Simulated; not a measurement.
What a trial cell of MgCu₂ relaxes into

Theory: DFT PBE, scalar-relativistic, plane waves, PAW. Cutoff 420 eV, Γ-centred k mesh, Gaussian smearing, no spin polarisation in the final step.

The start puts MgCu₂ on the Cu2Sb structure type (P4/nmm, No. 129), with Mg in place of Sb, at a guessed volume.

```
Mg Cu
1.0
     3.79364    0.00000    0.00000
     0.00000    3.79364    0.00000
     0.00000    0.00000    5.78834
Mg Cu
2 4
Direct
  0.00000 0.50000 0.70000
  0.50000 0.00000 0.30000
  0.00000 0.00000 0.00000
  0.50000 0.50000 0.00000
  0.00000 0.50000 0.27000
  0.50000 0.00000 0.73000
```

Cell and atoms relax at zero pressure; the relaxation can't lower the symmetry of the start. After a coarse first stage the cell is made exact in the group found at 0.06 Å.

Energies over the elements count from the elements' standard structures at the same level, with no empirical corrections.

Which crystal results?

It keeps P4/nmm (No. 129). The result has the Cu2Sb structure. Conventional cell: a = 3.724 Å, c = 6.631 Å. Around Mg lie 5 Cu at 2.70–2.74 Å and 4 Cu at 2.92 Å; around Cu on Wyckoff site a (2 atoms of the primitive cell) lie 4 Cu at 2.48 Å, 4 Cu at 2.63 Å and 4 Mg at 2.92 Å; around Cu on Wyckoff site c (2 atoms of the primitive cell) lie 4 Cu at 2.48 Å and 5 Mg at 2.70–2.74 Å.

```
Mg Cu
1.0
     3.72435    0.00000    0.00000
     0.00000    3.72435    0.00000
     0.00000    0.00000    6.63051
Mg Cu
2 4
Direct
  0.00000 0.50000 0.66063
  0.50000 0.00000 0.33937
  0.00000 0.00000 0.00000
  0.50000 0.50000 0.00000
  0.00000 0.50000 0.24782
  0.50000 0.00000 0.75218
```

What are its volume, energy, density and gap?

The volume per atom is 15.33 Å³ and the density is 5.47 g/cm³. The energy over the elements is -0.01 eV/atom and the gap on the 10×10×6 mesh is 0 eV (a metal).

The final run used a 10×10×6 mesh on its 6-atom cell and 0.10 eV smearing. For metals, differences of a few meV/atom aren't resolved. Symmetry constrained the relaxation, so the result can be a saddle point.

Cost: 3 runs of about 5.4 core-minutes in all, on Arm Neoverse V1 (shared hosts).